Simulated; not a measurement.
An input (plane waves, PAW) for LaSe, relaxed from a PbO-type start to space group Pm-3m (read at 0.02 Å) that has something wrong with it:

```yaml
crystal:
  lattice:
    - [5.260917687, 0.0, 0.0]
    - [0.0, 5.260917687, 0.0]
    - [0.0, 0.0, 3.7011507362]
  atoms:
    - { symbol: La, position: [0.5, 0.0, 0.5] }
    - { symbol: La, position: [0.0, 0.5, 0.5] }
    - { symbol: Se, position: [0.0, 0.0, 0.0] }
    - { symbol: Se, position: [0.5, 0.5, 0.0] }
basis:
  ecutwfc: 420
  ecutrho_ratio: 4
kpoints:
  mp_grid: { grid: [6, 6, 10] }
hamiltonian:
  xc: gga
scf:
  occupations: { method: gaussian, width: 0.05 }
  max_iter: 50
output:
  forces: true
  stress: true
```

Launched as:
```sh
dft run input.yaml --threads 2 --pin off --max-ram 2662MiB --backend cpu --events-out ev --progress --plain --runs-dir out
```

**Question.** What is wrong with it?

**Answer.** An unknown functional. Against the sound input: hamiltonian.xc: "pbe" → "gga" (the cap on iterations is only a precaution).

What the program printed:

```
Error: YAML parse error: error: line 17 column 7: hamiltonian.xc: unknown variant `gga`, expected one of `lda`, `lda-pw`, `pw92`, `pbe`, `pbesol`, `rpbe`, `revpbe`, `blyp`, `pbe0`, `revpbe0`, `b3lyp`, `b3lyp5`, `hse06`, `wpbeh`, `hiss`, `lc_wpbe`, `cam_b3lyp`, `hf`, `r2scan`, `r2scanh`, `r2scan0`, `r2scan50`
  --> <input>:17:7
   |
```

The input was refused before any iteration. Cost: 0.02 s on 2 threads of Arm Neoverse V1 (shared host), peak memory 0.016 GiB. The run before the change (PBE, 420 eV, 6×6×10 mesh) gave:

```tsv
run	P (GPa)	gap on the mesh (eV)	cell moment (μB)	largest force component (eV/Å)
sound	0.0	metal	–	0.000
```

This is a trial structure; measured cells of the compound in the Crystallography Open Database are in space group Fm-3m (rock salt).
